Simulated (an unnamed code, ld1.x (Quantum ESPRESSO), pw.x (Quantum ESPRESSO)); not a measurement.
**arsenic: does the ultrasoft potential hold in the solid?**

| Item | Value |
| --- | --- |
| Element | As (Z = 33) |
| Generator | ld1.x (Quantum ESPRESSO) 7.5 |
| Type | ultrasoft |
| Functional | PBE |
| Relativity | scalar-relativistic |
| Frozen core | [Ar] 3d10 |
| Valence charge | 5 |
| Reference configuration | 4s1.75 4p3.25 |
| Partial waves | 4s (bound): rcut 1.25, rcutus 1.55 bohr; 4s channel at 0.3 Ry: rcut 1.25, rcutus 1.55 bohr; 4p (bound): rcut 1.70, rcutus 2.00 bohr; 4p channel at 2.5 Ry: rcut 1.70, rcutus 2.00 bohr |
| Local potential | all-electron potential smoothed inside 1.30 bohr (lloc = -1) |
| Core correction | Bessel-smoothed model core, default radius (core density twice the valence density) |
| Augmentation charge | built from norm-conserving waves at rcut, not smoothed further |

Atomic tests: cutoffs needed: 15 Ry and 21 Ry (the cutoffs (Ry, on a coarse ladder) from which the occupation-weighted sum of valence levels, in a spherical-Bessel basis at the reference potential, stays within 10 and 1 mRy of its value at 400 Ry); ghost test: no extra level below or beside the all-electron valence levels (s, p, d, f tested) (spherical-Bessel basis up to 400 Ry, 20 bohr box); largest excitation error: -342 meV (all-electron minus pseudo) for 4s1 4p0, out of 7 test configurations.

Crystal test: fcc As in pw.x 7.5, no spin, 13³ k-points, Fermi–Dirac smearing 0.01 Ry, cutoffs 40/600 Ry. The reference is all-electron LAPW (unnamed code) with the same functional, mesh and smearing; V0 and B0 come from Birch–Murnaghan fits to the pressures at five volumes. Errors are pseudo minus all-electron; Δ is the rms difference of the E(V) curves that follow from these fits, minima aligned, over ±6 % about the mean V0. Mesh and smearing are coarse, so the numbers serve the comparison and aren't converged zero-temperature values; the lattice is a test structure that the element need not adopt.

```tsv
V (Å³/atom)	P all-electron (GPa)	P pseudo (GPa)
18.435	4.26	-16.82
18.920	1.91	-17.28
19.405	-0.16	-17.65
19.890	-1.97	-17.94
20.375	-3.54	-18.17
```

All-electron: a0 = 4.263 Å (V0 = 19.37 Å³/atom), B0 = 77.8 GPa.

Pseudopotential: mean pressure error (GPa): -17.67. The pressure does not cross zero within the volumes sampled, so no fit is given. This is a poor potential for the solid.

At the middle volume, how do free energy and pressure move when the wave cutoff is lowered (ecutrho held at 600 Ry)?

```
cutoff (Ry)  shift of F (meV/atom)  shift of P (GPa)
         18                 +105.3             +0.16
         24                  +44.4             +0.30
         32                  +13.4             -0.09
```

The run at the middle volume (84 k-points, 6 iterations) took about 5.8 s on one core of a shared host (Neoverse-V1, 32 threads, 247 GiB, load 11).
